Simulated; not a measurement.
Input

```yaml
crystal:
  lattice:
    - [3.923648932, 0.0, 0.0]
    - [-1.961824466, 3.3979796506, 0.0]
    - [0.0, 0.0, 6.3718401162]
  atoms:
    - { symbol: Tm, position: [0.3333333333, 0.6666666667, 0.25], spin: 1.133 }
    - { symbol: Tm, position: [0.6666666667, 0.3333333333, 0.75], spin: 1.133 }
hamiltonian:
  xc: rpbe
  pseudopotentials:
    kind: paw
    paw:
      Tm: "pseudopotentials/Tm.paw"
basis:
  ecutwfc: 420
  fft_grid_basis: typed
kpoints:
  mp_grid: { grid: [13, 13, 7], shift: [0, 0, 0] }
magnetization:
  spin_polarized: true
scf:
  occupations: { method: fermi_dirac, width: 0.05 }
output:
  stress: true
```

and its output:

```
Warning: where this run starts from atoms, the 4f shell of Tm (site 0, from 0) starts with a moment of 1.50 μB, by Hund's first rule and in the place of the 1.13 μB that the deck gives it, the electrons of either spin spread evenly over its orbitals. The first iterations hold it so, then one of them chooses the order of the orbitals in the run's own bands; that SCF has its whole band count from the start. From atoms the spins of two such shells start parallel, and a state with them opposed can lie lower; the other sense is tried behind the close alone, where the run goes by scf.lower_state_search: standard or full and nothing bars that. To start from spheres of the given moment, with no order chosen, type scf.initial_density.shell_occupations: []
Warning: where this run starts from atoms, the 4f shell of Tm (site 1, from 0) starts with a moment of 1.50 μB, by Hund's first rule and in the place of the 1.13 μB that the deck gives it, the electrons of either spin spread evenly over its orbitals. The first iterations hold it so, then one of them chooses the order of the orbitals in the run's own bands; that SCF has its whole band count from the start. From atoms the spins of two such shells start parallel, and a state with them opposed can lie lower; the other sense is tried behind the close alone, where the run goes by scf.lower_state_search: standard or full and nothing bars that. To start from spheres of the given moment, with no order chosen, type scf.initial_density.shell_occupations: []
band count auto-derived: 30 (N_el = 46.0; filled up to band 23; 29 by the electrons, moments and atoms)
Engine: dft, x86_64-unknown-linux-gnu
Pseudopotentials: kind: paw
Pseudopotential: Tm, paw, valence charge 23, recommended cutoff 420 eV (normal) 
Functional definition: RPBE
  parameter kappa = 0.804
  parameter beta = 0.06672455060314922
  exchange = rpbe_x(kappa = kappa, mu = beta*pi^2/3)
  correlation = pbe_c(beta = beta)
Crystal: 2 atoms, lattice volume = 84.952 Å³
Basis set: ecut = 420 eV, 1701 PW (Γ)
Bands: 30, of which v1, the nominal top of the filled ones, is band 23 counted from 1 (22 counted from 0)
Symmetry: 24 space group operations
Space group: P63/mmc (ITA 194), of the structure as read, at distance tolerance 4.4e-5 Å
Magnetic group: BNS 194.263 (UNI 1493), of the structure as read, at distance tolerance 4.4e-5 Å
k-points: 84 of 1183
Non-local potential: Tm, projectors of the file, l = 0: 3, l = 1: 2, l = 2: 2, l = 3: 3
PAW form: soft (Blöchl's): semilocal exchange-correlation on the pseudo side does not see the compensation charge
PAW frozen core: Tm, regenerated for the run's functional, and the local potential with it (the file was generated under x = pbe(κ = 0.804, μ = 0.2195149727645171), c = pbe(β = 0.06672455060314922))
PAW one-centre angular grid: Tm, 590 points (default); XC on 64 Gauss nodes
Initial density: superposition of atomic densities (chi_scale 0.1, normalization cell)
Initial wavefunctions: pseudopotential atomic-orbital guess
Functional: x = rpbe, c = pbe(β = 0.06672455060314922)
SCF iter   1: F=—  HF=-25847.463604 eV  |F-HF|=—  |Δ(HF+E_count)|=         —  Δρ=1.03e-2 (↑9.57e-3 ↓1.03e-2)  dr2=9.83e-2  dr2_m=6.06e-2  M=2.671 μB ∫|m|=2.798 μB  β_m=0.30  ethr=3.10e-3  ⟨swp⟩=5.5  Hψ=20776  notcnv=0  defer=2
spin=Collinear: Kerker preconditioning applied to the charge; magnetization (m = ρ↑ − ρ↓) channel mixes plain (no charge-response kernel on spin).
SCF iter   2: F=—  HF=-25847.431171 eV  |F-HF|=—  |Δ(HF+E_count)|=   3.24e-2  Δρ=9.97e-3 (↑7.47e-3 ↓9.97e-3)  dr2=6.74e-2  dr2_m=4.73e-2  M=2.594 μB ∫|m|=2.787 μB  β_m=0.41  ethr=2.14e-4  ⟨swp⟩=2.7  Hψ=11136  notcnv=0  defer=104
SCF iter   3: F=—  HF=-25847.443723 eV  |F-HF|=—  |Δ(HF+E_count)|=   1.26e-2  Δρ=1.07e-2 (↑2.26e-3 ↓1.07e-2)  dr2=5.47e-2  dr2_m=2.64e-2  M=2.319 μB ∫|m|=2.740 μB  β_m=0.82  ethr=1.46e-4  ⟨swp⟩=2.5  Hψ=9548  notcnv=0  defer=106
...
SCF iter  24: F=—  HF=-25847.006106 eV  |F-HF|=—  |Δ(HF+E_count)|=   1.94e-7  Δρ=5.36e-6 (↑1.81e-6 ↓5.36e-6)  dr2=2.84e-8  dr2_m=7.45e-9  M=1.970 μB ∫|m|=2.859 μB  β_m=0.86  ethr=8.12e-10  ⟨swp⟩=2.4  Hψ=40979  notcnv=0  defer=100
SCF iter  25: F=—  HF=-25847.006106 eV  |F-HF|=—  |Δ(HF+E_count)|=   6.62e-8  Δρ=2.92e-6 (↑1.25e-6 ↓2.92e-6)  dr2=7.36e-9  dr2_m=1.04e-9  M=1.970 μB ∫|m|=2.859 μB  β_m=0.93  ethr=6.18e-11  ⟨swp⟩=3.1  Hψ=48029  notcnv=0  defer=100
SCF iter  26: F=—  HF=-25847.006106 eV  |F-HF|=—  |Δ(HF+E_count)|=   4.01e-8  Δρ=2.61e-6 (↑3.04e-7 ↓2.61e-6)  dr2=4.41e-9  dr2_m=1.13e-9  M=1.970 μB ∫|m|=2.859 μB  β_m=0.97  ethr=1.60e-11  ⟨swp⟩=2.0  Hψ=34742  notcnv=0  defer=100
iter 27 did not close the SCF: its close was put off for a magnetic moment that had not settled (scf_convergence_deferred on its scf_iter line)
SCF iter  27: F=-25847.006106 eV  HF=-25847.006106 eV  |F-HF|=9.25e-8  |Δ(HF+E_count)|=   6.92e-8  Δρ=1.24e-5 (↑8.34e-7 ↓1.24e-5)  dr2=9.94e-8  dr2_m=2.92e-8  M=1.970 μB ∫|m|=2.859 μB  β_m=0.98  ethr=9.59e-12  ⟨swp⟩=4.3  Hψ=98800  notcnv=0
SCF iter  28: F=-25847.006106 eV  HF=-25847.006106 eV  |F-HF|=4.48e-8  |Δ(HF+E_count)|=   4.66e-8  Δρ=9.78e-6 (↑8.98e-7 ↓9.78e-6)  dr2=4.90e-8  dr2_m=1.87e-8  M=1.970 μB ∫|m|=2.859 μB  ethr=9.59e-12  ⟨swp⟩=3.0  Hψ=91310  notcnv=0
SCF 2 converged in 28 iterations: F = -25847.006106 eV  dr2 = 4.90e-8
SCF converged after 28 iterations
Magnetization: 1.9696 μB (23.9848 up, 22.0152 down)
Absolute magnetization: 2.8508 μB (∫|ρ↑−ρ↓|, with the PAW one-centre terms)
Spin contamination: 0.3416 ħ² per cell (⟨S²⟩ above its minimum at these occupations)
Per-site moments (μB) at R_I (Å): [(1.1098494196026378, 1.612540548288877), (1.1098494196026372, 1.612540548288877)]
Free energy (F): -25847.006106 eV
Harris-Foulkes:  -25847.006106 eV  (|F-HF|=4.48e-8)
Internal energy: -25846.823186 eV  (E = F + TS)
E sigma→0 (E₀):  -25846.914646 eV
Entropy (-TS):   -0.182919 eV (-91.460 meV/atom)
Fermi energy:    8.571839 eV
--- Per-component energies (eV) ---
  E_band       = -121.824229
  E_kinetic    = 693.322577
  E_local      = -13384.220580  (includes V_loc(G=0)·N_el)
  E_nonlocal   = 3011.908207
  E_hartree    = 5638.003224
  E_xc         = -327.677472
  E_vxc        = -383.489267  (∫ρ·V_xc dr)
  E_paw        = -15172.477838  (= ΣΔE_a)
  E_vpaw       = -1335.319435  (= ΣTr[D̂ρ^β])
  E_aug_tail   = -0.000063  (compensation charges beyond the density's cutoff)
  E_ewald      = -6305.385621
  E_core_change = -0.295620  (= ΣΔE_core)
  E_smearing   = -0.182919  (= −TS)
  E_closure    = -0.000000  (closes the sum)
  Σ components = -25847.006106   (vs F -25847.006106, Δ=0.00e0)
--- Stress (GPa, compression-positive) ---
       -1.575622      -0.003930      -0.016610
       -0.003930      -1.571085      -0.009590
       -0.016408      -0.009473      -1.435545
  P = ⅓ Tr σ = -1.5274 GPa (-15.274 kbar)
--- Band table (eV; the first three rows and the last of 644) ---
  k-point 0 ↑: bands = ["-42.1141", "-42.1054", "-15.4810", "-15.3226", "-15.3215", "-15.2934", "-15.2925", "-15.2781", "3.9804", "6.9913", "7.0413", "7.0570", "7.0677", "7.0703", "7.0811", "7.0962", "7.4392", "7.4420", "7.4732", "7.4745", "7.4949", "7.5000", "7.5058", "7.5084", "8.7970", "11.1490", "11.1539", "11.1950", "11.6410", "11.6477"]
  k-point 1 ↑: bands = ["-42.1137", "-42.1058", "-15.4713", "-15.3211", "-15.3200", "-15.2948", "-15.2943", "-15.2882", "4.0820", "6.7329", "7.0390", "7.0433", "7.0624", "7.0701", "7.0813", "7.0964", "7.4345", "7.4420", "7.4742", "7.4779", "7.4958", "7.4970", "7.5068", "7.5105", "8.9834", "11.0749", "11.1085", "11.1134", "11.5603", "11.5667"]
  k-point 2 ↑: bands = ["-42.1124", "-42.1070", "-15.4437", "-15.3175", "-15.3171", "-15.3160", "-15.2989", "-15.2977", "4.3797", "6.1288", "7.0359", "7.0385", "7.0698", "7.0698", "7.0817", "7.0926", "7.4301", "7.4396", "7.4766", "7.4853", "7.4912", "7.4995", "7.5081", "7.5125", "9.3739", "10.7506", "11.0598", "11.0647", "11.3787", "11.3846"]
  k-point 321 ↓: bands = ["-41.5932", "-41.5925", "-15.1558", "-15.1471", "-15.0266", "-15.0140", "-15.0042", "-14.9922", "7.2243", "7.4162", "8.0106", "8.0183", "8.0250", "8.0297", "8.0417", "8.0708", "8.0849", "8.0877", "8.4190", "8.4658", "8.5448", "8.5690", "8.5809", "8.5833", "8.7828", "8.8535", "9.8259", "10.0890", "11.6412", "12.1775"]
```

Open f shells have many self-consistent states, so the state found may not be the lowest.

Run time: the RPBE equation of state behind this (2 atoms in its input) needed 68 s (wall time) on 4 threads (processor not recorded). The program was a development build.
